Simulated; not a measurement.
What a trial cell of BaTa relaxes into

Method: DFT PBE, scalar-relativistic, plane waves, PAW. Cutoff 420 eV, Γ-centred k mesh, Gaussian smearing, no spin polarisation in the final step.

The start puts BaTa on the FeB structure type (Pnma, No. 62), with Ba in place of Fe, Ta in place of B, at a guessed volume.

```yaml
crystal:
  lattice:
    - [8.31717, 0.00000, 0.00000]
    - [0.00000, 4.45903, 0.00000]
    - [0.00000, 0.00000, 6.13458]
  atoms:
    - { symbol: Ba, position: [0.18000, 0.25000, 0.12500] }
    - { symbol: Ba, position: [0.82000, 0.75000, 0.87500] }
    - { symbol: Ba, position: [0.32000, 0.75000, 0.62500] }
    - { symbol: Ba, position: [0.68000, 0.25000, 0.37500] }
    - { symbol: Ta, position: [0.03600, 0.25000, 0.61000] }
    - { symbol: Ta, position: [0.96400, 0.75000, 0.39000] }
    - { symbol: Ta, position: [0.46400, 0.75000, 0.11000] }
    - { symbol: Ta, position: [0.53600, 0.25000, 0.89000] }
```

Cell and atoms relax at zero pressure; the relaxation can't lower the symmetry of the start. After a coarse first stage the cell is made exact in the group found at 0.06 Å.

Energies over the elements count from the elements' standard structures at the same level, with no empirical corrections.

**Question.** Which crystal results?

**Answer.** It keeps Pnma (No. 62). The result has the FeB (Ba on Fe sites) structure. Conventional cell: a = 9.886 Å, b = 4.167 Å, c = 7.083 Å. Around Ba lie 6 Ta at 3.54–3.73 Å, 1 Ta at 4.01 Å and 8 Ba at 4.17–4.52 Å; Ta has 2 Ta at 2.55 Å.

Space group Pnma (No. 62). a = 9.886 Å, b = 4.167 Å, c = 7.083 Å, α = 90.00°, β = 90.00°, γ = 90.00°
```tsv
atom	site	symmetry	x	y	z
Ba	4c	.m.	0.1843	0.2500	0.1187
Ta	4c	.m.	0.0268	0.2500	0.5969
```

**Question.** What are its volume, energy, density and gap?

**Answer.** The volume per atom is 36.47 Å³. The density is 7.25 g/cm³. The energy over the elements is 1.07 eV/atom and the gap on the 4×10×6 mesh is 0 eV (a metal).

The final run used a 4×10×6 mesh on its 8-atom cell and 0.10 eV smearing. The k mesh leaves about 4 meV/atom of noise in metals. Spin–orbit coupling is left out. A structure relaxed within its symmetry needn't be a true minimum.

Cost: 3 runs of about 4.3 core-minutes in all, on Intel Xeon 6975P-C (Granite Rapids) (shared hosts).